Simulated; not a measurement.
Free-standing sheet of Hf₂CO₂ (a trial structure of the M2XT2 fcc type), cell area 9.206 Å²:

```
Hf C O
1.0
     3.26040    0.00000    0.00000
    -1.63020    2.82359    0.00000
     0.00000    0.00000   34.00000
Hf C O
2 1 2
Direct
  0.33333 0.66667 0.54047
  0.66667 0.33333 0.45953
  0.00000 0.00000 0.50000
  0.66667 0.33333 0.56808
  0.33333 0.66667 0.43192
```

Method: DFT PBE+D3(BJ), scalar-relativistic, plane waves, PAW. Cutoff 420 eV; k points 9×9×1 on the computed 5-atom cell (Γ-centred); Gaussian smearing, width 0.02 eV; no spin polarisation. No periodic images along c.

In an external field along +c, atoms held, its energy changes by -5.629 meV a cell at +0.2 V/Å and by -5.629 meV at −0.2 V/Å.

Question: What dipole and polarisability along c does the sheet have?

Answer: ΔE = −pF − αF²/2. The odd part gives p = −[ΔE(+F) − ΔE(−F)]/(2F) = 0.0000 e·Å a cell (none within the accuracy). The even part gives α = −[ΔE(+F) + ΔE(−F)]/F² = 0.2814 e·Å²/V.

Question: What thickness does that polarisability stand for?

Answer: α/(ε0·A) = 0.2814 × 180.95/9.206 = 5.53 Å. For a slab of thickness t and dielectric constant ε this equals t(1 − 1/ε), so it is the thickness over which the sheet would screen the field wholly.

Question: Predict the energy change at +0.35 V/Å.

Answer: −p·0.35 − α·0.35²/2 = -17.24 meV; the calculation gives -17.24 meV, so the response is still linear.

Spin-orbit coupling is left out, which matters for the bands of heavy elements.

Wall-clock times with 5 atoms in the input: PBE+D3(BJ) cell relaxation, 20 s; PBE+D3(BJ) single point (3 runs), 33 to 42 s each. They ran on one thread (processor not recorded). Launch command: `dft run input.yaml --threads 1 --pin off --max-ram 3072MiB --backend cpu --events-out ev --progress --plain --runs-dir out`. Each time covers all that its run computed. The program was a development build.
